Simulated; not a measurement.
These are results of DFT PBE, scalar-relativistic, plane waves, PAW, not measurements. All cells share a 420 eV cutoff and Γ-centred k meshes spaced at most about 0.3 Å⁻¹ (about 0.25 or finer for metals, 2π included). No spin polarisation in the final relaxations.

All energies are static (0 K, no zero-point motion).

Compare these two cells of Ge, each relaxed at this level.

A.

Space group Im-3m (No. 229). a = 5.239 Å, b = 5.239 Å, c = 5.239 Å, α = 90.00°, β = 90.00°, γ = 90.00°
| atom | site | symmetry | x | y | z |
| --- | --- | --- | --- | --- | --- |
| Ge | 6b | 4/mm.m | 0.0000 | 0.5000 | 0.0000 |

B.

Space group Pm-3m (No. 221). a = 2.710 Å, b = 2.710 Å, c = 2.710 Å, α = 90.00°, β = 90.00°, γ = 90.00°
```
atom  site  symmetry       x       y       z
  Ge    1a      m-3m  0.0000  0.0000  0.0000
```

Problem. Which is lower in energy, and by how much?

Solution. B is lower, by 0.31 eV/atom. A has space group Im-3m (No. 229), 24.0 Å³/atom and no gap on its mesh; B has the simple cubic type, space group Pm-3m (No. 221), 19.9 Å³/atom and no gap. Counting all near atoms (those within 1.25 times the shortest such distance or 1.15 times the sum of covalent radii), A has Ge 4 and B has Ge 6. The denser one is the lower, and pressure would at first widen the difference. In A, around Ge lie 4 Ge at 2.62 Å. In B, around Ge lie 6 Ge at 2.71 Å. Both come from invented guesses. The part of the Crystallography Open Database at hand lists Ge in space groups No. 64, 96, 227; no cell shown has one of them.

Cells relaxed within their symmetry can be saddle points.

Of two of the runs behind this (PBE cell relaxation), the shorter needed 4.7 s of wall time and the longer 23 s, on one thread of Arm Neoverse V2 or Intel Xeon 6975P-C (Granite Rapids). Launch command: `dft run input.yaml --threads 1 --pin off --max-ram 2048MiB --backend cpu --events-out ev --progress --plain --runs-dir out`. The hosts were shared, and the program was a development build.
